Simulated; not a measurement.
# Energy ranking of LiC2 structures

Theory: DFT PBE, scalar-relativistic, plane waves, PAW. All cells share a 420 eV cutoff and Γ-centred k meshes spaced at most about 0.3 Å⁻¹ (about 0.25 or finer for metals, 2π included). No spin polarisation.

Energies over the elements count from the elements' standard structures at the same level, with no fitted energy shifts.

All energies are static (0 K, no zero-point motion). Larger cells and other orderings weren't all tried, so the list isn't exhaustive. In P6/mmm, C2, P-6m2, P4/mmm, I4/mmm an odd number of electrons in the primitive cell allows no gap without spin; a larger cell or a magnetic state could open one. The reference form of C is held partly by dispersion forces, which this level lacks.

Invented guesses were relaxed alike, and ends that match in structure were merged. ΔE counts from the first row. Coordination counts C atoms around Li (those within 1.25 times the shortest such distance or 1.15 times the sum of covalent radii; a plus sign parts nearer from farther groups). The ends were matched against large subsets of the Crystallography Open Database and the Materials Project, so a missing match doesn't prove that a structure is unreported.

| # | reached from | type and space group | atoms | Å³/atom | coordination | ΔE (meV/atom) | gap on mesh (eV) | in databases |
| --- | --- | --- | --- | --- | --- | --- | --- | --- |
| 1 | anti-Li2Pt type (P6/mmm) | AlB2, P6/mmm (No. 191) | 3 | 6.8 | Li 12 | 0 | 0.00 | no match |
| 2 | 4-, 6-connected net, elements by coordination | Cmmm (No. 65) | 6 | 13.9 | Li 4 | 912 | 0.00 | no match |
| 3 | a relaxed cell, shaken at random and relaxed again | C2 (No. 5) | 3 | 13.2 | Li 6 | 1041 | 0.00 | no match |
| 4 | 4-, 6-connected net, elements by coordination | P-6m2 (No. 187) | 3 | 13.4 | Li 6 | 1090 | 0.00 | no match |
| 5 | ordered vacancies on the anion sites of rhenium trioxide | P4/mmm (No. 123) | 3 | 8.7 | Li 4+8 | 1250 | 0.00 | no match |
| 6 | VNi2 type (Immm), changed on relaxing | I4/mmm (No. 139) | 3 | 7.4 | Li 2+8 | 1355 | 0.00 | no match |
| 7 | SiS2 type (I-42d), changed on relaxing | cubic Laves (C15), Fd-3m (No. 227) | 6 | 6.5 | Li 12 | 1646 | 0.00 | no match |

The lowest: Space group P6/mmm (No. 191), hexagonal, a = 2.590 Å, c = 3.504 Å. Li has 12 C at 2.30 Å and 6 Li at 2.59 Å; C has 3 C at 1.50 Å and 6 Li at 2.30 Å. Its energy over the elements is +0.18 eV/atom. The separate elements lie lower, so it is unstable against them. An observed structure of this formula, if there is one, may be missing.

```cif
data_structure
_symmetry_space_group_name_H-M 'P6/mmm'
_symmetry_Int_Tables_number 191
_cell_length_a 2.5895
_cell_length_b 2.5895
_cell_length_c 3.5039
_cell_angle_alpha 90.000
_cell_angle_beta 90.000
_cell_angle_gamma 120.000
_cell_volume 20.35
loop_
_atom_site_label
_atom_site_type_symbol
_atom_site_symmetry_multiplicity
_atom_site_Wyckoff_symbol
_atom_site_fract_x
_atom_site_fract_y
_atom_site_fract_z
_atom_site_occupancy
Li1 Li 1 a 0.00000 0.00000 0.00000 1
C1 C 2 d 0.33333 0.66667 0.50000 1
```

The second: Space group Cmmm (No. 65), orthorhombic, a = 7.886 Å, b = 8.063 Å, c = 2.626 Å. Around Li lie 4 C at 2.22 Å and 2 Li at 2.63 Å; C has 2 C at 1.45–1.46 Å, 1 C at 2.05 Å and 2 Li at 2.22 Å. Counting C atoms around Li, the first has Li 12 and the second has Li 4. The first holds C–C nets (shortest 1.50 Å); the second holds C–C units of three or more atoms (shortest 1.45 Å). Shaken at random and relaxed again, row 4 falls into row 3, 49 meV/atom lower, so it is a saddle point or a shallow minimum. Cells without such a test can be saddle points.

```cif
data_structure
_symmetry_space_group_name_H-M 'Cmmm'
_symmetry_Int_Tables_number 65
_cell_length_a 7.8862
_cell_length_b 8.0633
_cell_length_c 2.6263
_cell_angle_alpha 90.000
_cell_angle_beta 90.000
_cell_angle_gamma 90.000
_cell_volume 167.00
loop_
_atom_site_label
_atom_site_type_symbol
_atom_site_symmetry_multiplicity
_atom_site_Wyckoff_symbol
_atom_site_fract_x
_atom_site_fract_y
_atom_site_fract_z
_atom_site_occupancy
Li1 Li 4 e 0.25000 0.25000 0.00000 1
C1 C 8 q 0.09233 0.08986 0.50000 1
```

Some types were kept out of the candidates beforehand, so the set may lack a known form.
